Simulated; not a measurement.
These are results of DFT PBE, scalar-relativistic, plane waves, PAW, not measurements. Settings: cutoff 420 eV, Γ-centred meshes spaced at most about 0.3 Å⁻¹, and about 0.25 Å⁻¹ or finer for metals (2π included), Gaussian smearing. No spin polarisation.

Temperature and zero-point effects are left out.

**Question.** Order these relaxed structures of Si2Sn5 by energy, lowest first, with the energy over the lowest of them.
A.

```cif
data_structure
_symmetry_space_group_name_H-M 'P4mm'
_symmetry_Int_Tables_number 99
_cell_length_a 4.2064
_cell_length_b 4.2064
_cell_length_c 10.6150
_cell_angle_alpha 90.000
_cell_angle_beta 90.000
_cell_angle_gamma 90.000
_cell_volume 187.82
loop_
_atom_site_label
_atom_site_type_symbol
_atom_site_symmetry_multiplicity
_atom_site_Wyckoff_symbol
_atom_site_fract_x
_atom_site_fract_y
_atom_site_fract_z
_atom_site_occupancy
Si1 Si 2 c 0.00000 0.50000 0.86827 1
Sn1 Sn 2 c 0.00000 0.50000 0.60702 1
Sn2 Sn 2 c 0.00000 0.50000 0.30846 1
Sn3 Sn 1 b 0.50000 0.50000 0.05133 1
```

B.

```cif
data_structure
_symmetry_space_group_name_H-M 'I4/mmm'
_symmetry_Int_Tables_number 139
_cell_length_a 7.9881
_cell_length_b 7.9881
_cell_length_c 5.5132
_cell_angle_alpha 90.000
_cell_angle_beta 90.000
_cell_angle_gamma 90.000
_cell_volume 351.80
loop_
_atom_site_label
_atom_site_type_symbol
_atom_site_symmetry_multiplicity
_atom_site_Wyckoff_symbol
_atom_site_fract_x
_atom_site_fract_y
_atom_site_fract_z
_atom_site_occupancy
Si1 Si 4 c 0.00000 0.50000 0.00000 1
Sn1 Sn 8 h 0.70177 0.70177 0.00000 1
Sn2 Sn 2 a 0.00000 0.00000 0.00000 1
```

**Answer.** B (0 meV/atom), A (39 meV/atom). Forms: B I4/mmm; A P4mm. Counting Sn atoms around Si (those within 1.25 times the shortest such distance or 1.15 times the sum of covalent radii, 1.27 where that leaves under three): B has Si 4; A has Si 3. Both come from invented guesses. Even the lowest of the cells shown lies +0.29 eV/atom against the elements.

Cells relaxed within their symmetry can be saddle points. Some types were kept out of the candidates beforehand, so the set may lack a known form.
